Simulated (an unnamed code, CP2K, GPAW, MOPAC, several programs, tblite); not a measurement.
## Many methods on one cell: Ga2SbAs (ordering on zincblende)

Ga2SbAs, ordered on the zincblende lattice (P-4m2) with 4 atoms a cell, relaxed with r2SCAN in the unnamed code, was computed with several methods. Space group P-4m2 (No. 115), tetragonal; conventional cell a = 4.178 Å, c = 5.897 Å, 25.74 Å³ an atom. As is surrounded by 4 Ga at 2.50 Å; Ga is surrounded by 2 As at 2.50 Å and 2 Sb at 2.62 Å; Sb is surrounded by 4 Ga at 2.62 Å. Values at 0 K without nuclear motion; spin polarisation is off, and the phase may be a hypothetical one.

```xyz
4
Lattice="4.1783 0.0000 0.0000 0.0000 4.1783 0.0000 0.0000 0.0000 5.8968" Properties=species:S:1:pos:R:3 pbc="T T T"
As    0.0000    0.0000    0.0000
Ga    0.0000    2.0892    4.5233
Sb    2.0892    2.0892    2.9484
Ga    2.0892    0.0000    1.3735
```

Gaps and times are for a single point on this cell; volume and bulk modulus come from each method's own relaxation or energy curve at fixed shape, which is too stiff where a cell has free coordinates or axes. Times are rough, from shared hosts (Arm Neoverse V2), and each method has its own mesh and cell size. A double dagger marks a value from a curve with shape and coordinates held. PM7 (MOPAC): levels, charges or heat of formation failed a check of plausibility, so no values are given. A star marks a curve whose lowest point is an end point. PM6 (MOPAC), PM7 (MOPAC), GFN1-xTB (tblite), GFN2-xTB (tblite) treat a cluster of cells at its zone centre, which samples few k points: where these miss a band edge, the gap comes out too large for that reason alone. Gaps from k meshes are read at a limited set of points (mesh, symmetry points, PBE's band edges), so each method's own least gap may be somewhat smaller. xTB and the PM methods were fitted mostly to molecules, and can miss a solid's gap by electronvolts. Minimal bases can be far off for gaps. d marks a direct gap, i an indirect one (no mark: not told apart), a dash a value that wasn't computed or didn't pass its checks.

```json
{"method": "light PBE (260 eV and a coarse mesh)", "kind": "light plane-wave", "gap (eV)": "0", "own volume (Å³/atom)": "–", "bulk modulus (GPa)": "–", "atoms computed": "4", "processor time": "1.8 s"}
{"method": "GFN1-xTB (tblite)", "kind": "tight binding", "gap (eV)": "0", "own volume (Å³/atom)": "28.69*‡", "bulk modulus (GPa)": "53*‡", "atoms computed": "32"}
{"method": "PM6 (MOPAC)", "kind": "semi-empirical", "gap (eV)": "4.46", "own volume (Å³/atom)": "–", "bulk modulus (GPa)": "–", "atoms computed": "32"}
{"method": "PM7 (MOPAC)", "kind": "semi-empirical", "gap (eV)": "–", "own volume (Å³/atom)": "–", "bulk modulus (GPa)": "–", "atoms computed": "32"}
{"method": "GFN2-xTB (tblite)", "kind": "tight binding", "gap (eV)": "0.01", "own volume (Å³/atom)": "–", "bulk modulus (GPa)": "–", "atoms computed": "32"}
{"method": "PBE/single zeta (GPAW)", "kind": "small basis", "gap (eV)": "0", "own volume (Å³/atom)": "–", "bulk modulus (GPa)": "–", "atoms computed": "4"}
{"method": "PBE/SZV (CP2K)", "kind": "small basis", "gap (eV)": "0.23 d", "own volume (Å³/atom)": "–", "bulk modulus (GPa)": "–", "atoms computed": "4"}
{"method": "PBE", "kind": "semilocal", "gap (eV)": "0", "own volume (Å³/atom)": "26.82", "bulk modulus (GPa)": "51‡", "atoms computed": "4", "processor time": "11 s"}
{"method": "PBE/DZVP (CP2K)", "kind": "small basis", "gap (eV)": "0", "own volume (Å³/atom)": "–", "bulk modulus (GPa)": "–", "atoms computed": "4"}
{"method": "r2SCAN", "kind": "semilocal", "gap (eV)": "0.26 d", "own volume (Å³/atom)": "25.74", "bulk modulus (GPa)": "61‡", "atoms computed": "4", "processor time": "26 s"}
```

Against r2SCAN (0.26 eV) and with closed or daggered gaps left aside, the nearest gap at the points sampled is that of PBE/SZV (CP2K) (-0.03 eV) and the farthest that of PM6 (MOPAC) (+4.20 eV). r2SCAN is only a yardstick of convenience: semilocal gaps usually lie below measured ones, which GLLB-SC and hybrids aim to mend.

Volumes against r2SCAN's: PBE +4.2 %.

With PBE the bands overlap or touch, or nearly. Semilocal functionals can close a real gap, so this doesn't show a metal; small gaps of other methods may in turn close between the points read or with spin-orbit coupling, and the solid may be a semimetal.

No spin-orbit coupling is included; it can move band edges with weight on the heavy atoms by tenths of an eV.
